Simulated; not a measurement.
All numbers below come from an electronic-structure code, DFT PBE, scalar-relativistic, plane waves, PAW. All cells share a 420 eV cutoff and Γ-centred k meshes spaced at most about 0.3 Å⁻¹ (about 0.25 or finer for metals, 2π included). No spin polarisation.

Each guess is relaxed in cell and atoms at zero pressure, on a coarse mesh first where it starts far from rest and then on a converged one. The steps can't lower the symmetry of the start, but it can rise. Energies are static (0 K, no zero-point motion).

Two unrelaxed guesses for Nb3GaSe2:

A.

```cif
data_structure
_symmetry_space_group_name_H-M 'P4/mmm'
_symmetry_Int_Tables_number 123
_cell_length_a 4.5588
_cell_length_b 4.5588
_cell_length_c 6.8342
_cell_angle_alpha 90.000
_cell_angle_beta 90.000
_cell_angle_gamma 90.000
_cell_volume 142.03
loop_
_atom_site_label
_atom_site_type_symbol
_atom_site_symmetry_multiplicity
_atom_site_Wyckoff_symbol
_atom_site_fract_x
_atom_site_fract_y
_atom_site_fract_z
_atom_site_occupancy
Nb1 Nb 2 f 0.00000 0.50000 0.00000 1
Nb2 Nb 1 c 0.50000 0.50000 0.00000 1
Ga1 Ga 1 d 0.50000 0.50000 0.50000 1
Se1 Se 1 a 0.00000 0.00000 0.00000 1
Se2 Se 1 b 0.00000 0.00000 0.50000 1
```

B.

```cif
data_structure
_symmetry_space_group_name_H-M 'P4/mmm'
_symmetry_Int_Tables_number 123
_cell_length_a 3.3866
_cell_length_b 3.3866
_cell_length_c 10.1249
_cell_angle_alpha 90.000
_cell_angle_beta 90.000
_cell_angle_gamma 90.000
_cell_volume 116.12
loop_
_atom_site_label
_atom_site_type_symbol
_atom_site_symmetry_multiplicity
_atom_site_Wyckoff_symbol
_atom_site_fract_x
_atom_site_fract_y
_atom_site_fract_z
_atom_site_occupancy
Nb1 Nb 2 h 0.50000 0.50000 0.18374 1
Nb2 Nb 1 d 0.50000 0.50000 0.50000 1
Ga1 Ga 1 a 0.00000 0.00000 0.00000 1
Se1 Se 2 g 0.00000 0.00000 0.33426 1
```

**Question.** Which guess leads to the lower structure, and by how much?

**Answer.** B ends lower, by 1.05 eV/atom. A: P4/mmm at 23.7 Å³/atom → P4/mmm at 23.7 Å³/atom; B: P4/mmm at 19.4 Å³/atom → P4/mmm at 16.9 Å³/atom. Counting Se atoms around Ga and Nb (those within 1.25 times the shortest such distance or 1.15 times the sum of covalent radii, 1.27 where that leaves under three; a plus sign parts nearer from farther groups; the shortest distance is added where it exceeds 1.18 times the sum of covalent radii; a slash parts the counts of unlike sites), the end of A has Nb 2/4+8 from 3.6 Å, Ga 4+8 from 3.6 Å and the end of B has Nb 4/8, Ga 2 from 3.4 Å. End of A. Conventional cell: a = 5.143 Å, c = 5.373 Å. Around Nb on a site of symmetry mmm lie 2 Nb at 2.57 Å and 2 Se at 2.57 Å; Ga has 2 Nb at 2.69 Å; around Se on its first site lie 4 Nb at 2.57 Å and 2 Se at 2.69 Å; 2 more sites not described. End of B. Conventional cell: a = 3.174 Å, c = 10.039 Å. Nb on a site of symmetry 4mm has 4 Se at 2.81 Å, 4 Ga at 2.81 Å and 6 Nb at 3.17–3.37 Å; Ga has 8 Nb at 2.81 Å, 4 Ga at 3.17 Å and 2 Se at 3.37 Å; Se has 8 Nb at 2.79–2.81 Å, 5 Se at 3.17–3.30 Å and 1 Ga at 3.37 Å; 1 more site not described.

Ends held by symmetry can be saddle points. Neither end is the lowest form computed: that has space group P4/mmm (No. 123) and lies 120 meV/atom below the better end. Some types were kept out of the candidates beforehand, so the set may lack a known form.
